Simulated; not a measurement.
## Structure relaxation of CsCo3

These are results of DFT PBE, scalar-relativistic, plane waves, PAW, not measurements. Cutoff 420 eV, Γ-centred k mesh, Gaussian smearing, collinear spin, first started from parallel moments.

The start puts CsCo3 on the anti-Na3As structure type (P6_3/mmc, No. 194), with Cs in place of As, Co in place of Na, at a guessed volume.

```yaml
crystal:
  lattice:
    - [4.87087, 0.00000, 0.00000]
    - [-2.43544, 4.21830, 0.00000]
    - [0.00000, 0.00000, 8.50954]
  atoms:
    - { symbol: Cs, position: [0.33333, 0.66667, 0.25000] }
    - { symbol: Cs, position: [0.66667, 0.33333, 0.75000] }
    - { symbol: Co, position: [0.00000, 0.00000, 0.25000] }
    - { symbol: Co, position: [0.00000, 0.00000, 0.75000] }
    - { symbol: Co, position: [0.33333, 0.66667, 0.58330] }
    - { symbol: Co, position: [0.66667, 0.33333, 0.08330] }
    - { symbol: Co, position: [0.33333, 0.66667, 0.91670] }
    - { symbol: Co, position: [0.66667, 0.33333, 0.41670] }
```

Cell and atoms relax at zero pressure; the relaxation can't lower the symmetry of the start. After a coarse first stage the cell is made exact in the group found at 0.06 Å.

Formation energies are uncorrected and refer to the elements' standard structures at the same level.

Q: Describe the relaxed structure.

A: It keeps P6_3/mmc (No. 194). The result has the Na3As structure. Conventional cell: a = 4.566 Å, c = 7.600 Å. Cs has 5 Co at 2.62–2.64 Å and 6 Co at 2.89 Å; Co on Wyckoff site b (2 atoms of the primitive cell) is coordinated by 3 Cs at 2.64 Å and 6 Co at 2.89 Å; around Co on Wyckoff site f (4 atoms of the primitive cell) lie 1 Co at 2.35 Å, 1 Cs at 2.62 Å, 6 Co at 2.89–3.01 Å and 3 Cs at 2.89 Å.

```
Cs Co
1.0
     4.56649    0.00000    0.00000
    -2.28324    3.95469    0.00000
     0.00000    0.00000    7.59977
Cs Co
2 6
Direct
  0.33333 0.66667 0.25000
  0.66667 0.33333 0.75000
  0.00000 0.00000 0.25000
  0.00000 0.00000 0.75000
  0.33333 0.66667 0.59516
  0.66667 0.33333 0.09516
  0.33333 0.66667 0.90484
  0.66667 0.33333 0.40484
```

Q: What are its volume, energy, gap and moment?

A: The volume per atom is 17.16 Å³, the density is 7.49 g/cm³ and the energy over the elements is 1.98 eV/atom. The gap on the 12×12×6 mesh is 0 eV (a metal). The net moment per atom is 0.94 μB. The largest site moment is 1.36 μB.

The final run used a 12×12×6 mesh on its 8-atom cell and 0.10 eV smearing. For metals, differences of a few meV/atom aren't resolved. Symmetry constrained the relaxation, so the result can be a saddle point.

Cost: 3 runs of about 20 core-minutes in all, on Arm Neoverse V2 (shared hosts).